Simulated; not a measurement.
The computed numbers are results of PBEsol, scalar-relativistic (collinear spin) in a plane-wave PAW code at 420 eV, Γ-centred 10×10×10 mesh, 0.05 eV Gaussian smearing. The datasets are the program's generated set soft_2.

A crystal of composition KXS2, relaxed at this level of theory, gives this pattern between 10° and 80°.

Cu Kα1 powder pattern (kinematic, no thermal factors).
2θ (°) (relative intensity): 12.22 (72), 24.59 (16), 25.76 (25), 26.74 (34), 30.36 (100), 32.84 (8), 37.25 (1), 38.77 (19), 42.10 (35), 44.81 (34), 46.63 (17), 49.36 (10), 50.41 (6), 51.78 (13), 52.41 (4), 52.95 (6), 53.25 (9), 55.09 (17), 56.66 (2), 59.64 (2), 60.72 (5), 63.17 (10), 64.33 (2), 65.83 (5), 68.86 (3), 69.71 (13), 71.37 (3), 71.83 (4), 72.08 (4), 73.64 (14), 74.99 (2), 75.03 (4), 78.55 (5), 79.40 (1)

Task: Which lattice and cell does the pattern come from?

Result: Trigonal, space group R-3m (No. 166), a = 4.042 Å, b = 4.042 Å, c = 21.706 Å, α = 90.00°, β = 90.00°, γ = 120.00°. The line positions fix the lattice at most, not the space group, and lines under 1 % of the strongest aren't listed; this is the group of the computed cell.

A compound KXS2 has these computed properties.

* Band gap: 1.79 eV
* Smallest direct gap: 1.81 eV (over both spins)
* Magnetic state: ferromagnetic (the only order tried)
* Site spin moments: X 6.89 μB
* Spin moment of the cell: 7.00 μB
* f electrons (orthogonalised atomic orbitals): X 7.13
* Formation energy from the elements (0 K, uncorrected): -1.92 eV/atom

Sites: K on 3b, X on 3a, S on 6c.

Task: Which element is X?
A. Gd
B. Tb
C. Dy
D. Sm

Result: A. X is Gd, so the compound is KGdS2.

The start was a prototype's sites filled with these elements; the Crystallography Open Database holds the compound in this structure.

Semilocal functionals without a U place occupied f levels too high and empty ones too low, so gaps that touch them come out too small. Spin–orbit coupling, which matters for such heavy elements, is left out. The run wasn't fully tested for a lower electronic state. Site moments are of spin, integrated over atomic spheres. Only parallel moments were tried, so the real magnetic order may be another.

Timing: the run behind this (4 atoms in its input, 2 SCF iterations) needed 64 s (wall time) on 4 threads (processor not recorded). The program was a development build.
